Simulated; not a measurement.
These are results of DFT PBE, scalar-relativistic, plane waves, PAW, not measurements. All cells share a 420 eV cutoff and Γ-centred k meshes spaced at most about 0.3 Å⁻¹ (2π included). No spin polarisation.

These are static total energies at zero pressure.

Question: Order these relaxed structures of Be2CdSe3 by energy, lowest first, with the energy over the lowest of them.
A.

```
CELL_PARAMETERS angstrom
3.86371 0.00000 0.00000
-1.93186 3.34607 0.00000
0.00000 0.00000 9.77007
ATOMIC_POSITIONS crystal
Be 0.33333 0.66667 0.35150
Be 0.66667 0.33333 0.65091
Cd 0.00000 0.00000 0.01111
Se 0.66667 0.33333 0.87664
Se 0.00000 0.00000 0.28041
Se 0.33333 0.66667 0.57942
```

B.

```
CELL_PARAMETERS angstrom
-1.91555 1.91555 8.55500
1.91555 -1.91555 8.55500
1.91555 1.91555 -8.55500
ATOMIC_POSITIONS crystal
Be 0.32333 0.32333 0.00000
Be 0.67667 0.67667 0.00000
Cd 0.00000 0.00000 0.00000
Se 0.25000 0.75000 0.50000
Se 0.60576 0.10576 0.50000
Se 0.89424 0.39424 0.50000
```

C.

```
CELL_PARAMETERS angstrom
5.82191 -3.36701 0.00000
5.82191 3.36701 0.00000
0.00000 0.00000 6.32447
ATOMIC_POSITIONS crystal
Be 0.16870 0.48598 0.50699
Be 0.48598 0.16870 0.00699
Be 0.83130 0.51402 0.00699
Be 0.51402 0.83130 0.50699
Cd 0.17685 0.82315 0.00363
Cd 0.82315 0.17685 0.50362
Se 0.54420 0.83651 0.86475
Se 0.16349 0.45580 0.86475
Se 0.78701 0.21299 0.92289
Se 0.45580 0.16349 0.36475
Se 0.83651 0.54420 0.36475
Se 0.21299 0.78701 0.42289
```

Answer: C (0 meV/atom), B (40 meV/atom), A (86 meV/atom). Forms: C Cmc2_1; B I-4m2; A P3m1. Counting Se atoms around Be and Cd (those within 1.25 times the shortest such distance or 1.15 times the sum of covalent radii, 1.27 where that leaves under three): C has Be 4, Cd 4; B has Be 4, Cd 4; A has Be 4, Cd 4. All come from invented guesses.

Cells relaxed within their symmetry can be saddle points. Some candidate types were left out of the draw beforehand, so a known form may be missing.
